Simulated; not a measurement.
An input:

```yaml
crystal:
  lattice:
    - [5.6542917328, 0.0, 0.0]
    - [0.0, 5.6542917328, 0.0]
    - [0.0, 0.0, 5.6542917328]
  atoms:
    - { symbol: Hf, position: [1.0, 0.0, 1.0] }
    - { symbol: Hf, position: [0.5, 0.5, 0.5] }
    - { symbol: Hf, position: [0.25, 0.0, 0.5] }
    - { symbol: Hf, position: [0.75, 0.0, 0.5] }
    - { symbol: Hf, position: [0.5, 0.25, 0.0] }
    - { symbol: Hf, position: [0.5, 0.75, 1.0] }
    - { symbol: Hf, position: [0.0, 0.5, 0.25] }
    - { symbol: Hf, position: [0.0, 0.5, 0.75] }
hamiltonian:
  xc: pbe
  pseudopotentials:
    kind: paw
    paw:
      Hf: "pseudopotentials/Hf.paw"
basis:
  ecutwfc: 420
  fft_grid_basis: typed
kpoints:
  mp_grid: { grid: [6, 6, 6], shift: [0, 0, 0] }
magnetization:
  spin_polarized: false
scf:
  occupations: { method: fermi_dirac, width: 0.1 }
```

Output

```
Engine: dft, x86_64-unknown-linux-gnu
Pseudopotentials: kind: paw
Pseudopotential: Hf, paw, valence charge 26, recommended cutoff 420 eV (normal) 
Functional definition: PBE
  parameter kappa = 0.804
  parameter beta = 0.06672455060314922
  exchange = pbe_x(kappa = kappa, mu = beta*pi^2/3)
  correlation = pbe_c(beta = beta)
Crystal: 8 atoms, lattice volume = 180.773 Å³
Basis set: ecut = 420 eV, 3575 PW (Γ)
Bands: 125, of which v1, the nominal top of the filled ones, is band 104 counted from 1 (103 counted from 0)
Symmetry: 48 space group operations
Space group: Pm-3n (ITA 223), of the structure as read, at distance tolerance 5.7e-5 Å
k-points: 20 of 216
Non-local potential: Hf, projectors of the file, l = 0: 3, l = 1: 2, l = 2: 2, l = 3: 3
PAW form: soft (Blöchl's): semilocal exchange-correlation on the pseudo side does not see the compensation charge
PAW one-centre angular grid: Hf, 590 points (default); XC on 64 Gauss nodes
Initial density: superposition of atomic densities (neutral atoms: chi_scale 0, normalization atom), corrected by the library's trained network
Initial wavefunctions: pseudopotential atomic-orbital guess
Functional: x = pbe(κ = 0.804, μ = 0.2195149727645171), c = pbe(β = 0.06672455060314922)
SCF iter   1: F=—  HF=-125769.250677 eV  |F-HF|=—  |Δ(HF+E_count)|=         —  Δρ=3.80e-3  dr2=4.54e-2  ethr=1.77e-3  ⟨swp⟩=4.5  Hψ=7139  notcnv=0  defer=35
SCF iter   2: F=—  HF=-125769.245329 eV  |F-HF|=—  |Δ(HF+E_count)|=   5.35e-3  Δρ=2.24e-3  dr2=1.21e-2  ethr=2.18e-5  ⟨swp⟩=1.9  Hψ=2946  notcnv=0  defer=60
SCF iter   3: F=—  HF=-125769.244147 eV  |F-HF|=—  |Δ(HF+E_count)|=   1.18e-3  Δρ=7.30e-4  dr2=1.44e-3  ethr=5.84e-6  ⟨swp⟩=2.0  Hψ=3852  notcnv=0  defer=60
SCF iter   4: F=—  HF=-125769.243283 eV  |F-HF|=—  |Δ(HF+E_count)|=   8.64e-4  Δρ=3.93e-4  dr2=3.75e-4  ethr=6.91e-7  ⟨swp⟩=2.1  Hψ=4548  notcnv=0  defer=60
SCF iter   5: F=—  HF=-125769.243191 eV  |F-HF|=—  |Δ(HF+E_count)|=   9.19e-5  Δρ=1.25e-4  dr2=2.78e-5  ethr=1.80e-7  ⟨swp⟩=2.0  Hψ=3756  notcnv=0  defer=60
SCF iter   6: F=—  HF=-125769.243205 eV  |F-HF|=—  |Δ(HF+E_count)|=   1.38e-5  Δρ=3.40e-5  dr2=1.43e-6  ethr=1.34e-8  ⟨swp⟩=2.1  Hψ=4542  notcnv=0  defer=60
SCF iter   7: F=—  HF=-125769.243203 eV  |F-HF|=—  |Δ(HF+E_count)|=   2.14e-6  Δρ=2.64e-5  dr2=8.01e-7  ethr=6.89e-10  ⟨swp⟩=2.5  Hψ=4726  notcnv=0  defer=60
SCF iter   8: F=-125769.243203 eV  HF=-125769.243203 eV  |F-HF|=6.68e-8  |Δ(HF+E_count)|=   6.74e-8  Δρ=5.13e-6  dr2=7.80e-8  ethr=4.81e-11  ⟨swp⟩=3.0  Hψ=8573  notcnv=0
SCF 1 converged in 8 iterations: F = -125769.243203 eV  dr2 = 7.80e-8
SCF converged after 8 iterations
Free energy (F): -125769.243203 eV
Harris-Foulkes:  -125769.243203 eV  (|F-HF|=6.68e-8)
Internal energy: -125768.665877 eV  (E = F + TS)
E sigma→0 (E₀):  -125768.954540 eV
Entropy (-TS):   -0.577326 eV (-72.166 meV/atom)
Fermi energy:    19.201123 eV
--- Per-component energies (eV) ---
  E_band       = 249.653141
  E_kinetic    = 3398.742247
  E_local      = -40961.303875  (includes V_loc(G=0)·N_el)
  E_nonlocal   = -9955.247121
  E_hartree    = 19260.494407
  E_xc         = -2401.053042
  E_vxc        = -2129.965990  (∫ρ·V_xc dr)
  E_paw        = -55421.955225  (= ΣΔE_a)
  E_vpaw       = 11376.440494  (= ΣTr[D̂ρ^β])
  E_aug_tail   = -0.000010  (compensation charges beyond the density's cutoff)
  E_ewald      = -39688.343259
  E_smearing   = -0.577326  (= −TS)
  E_closure    = -0.000000  (closes the sum)
  Σ components = -125769.243203   (vs F -125769.243203, Δ=0.00e0)
```

Cost: the run behind this (8 atoms in its input) took 19 s on 2 threads (processor not recorded). The program was a development build.
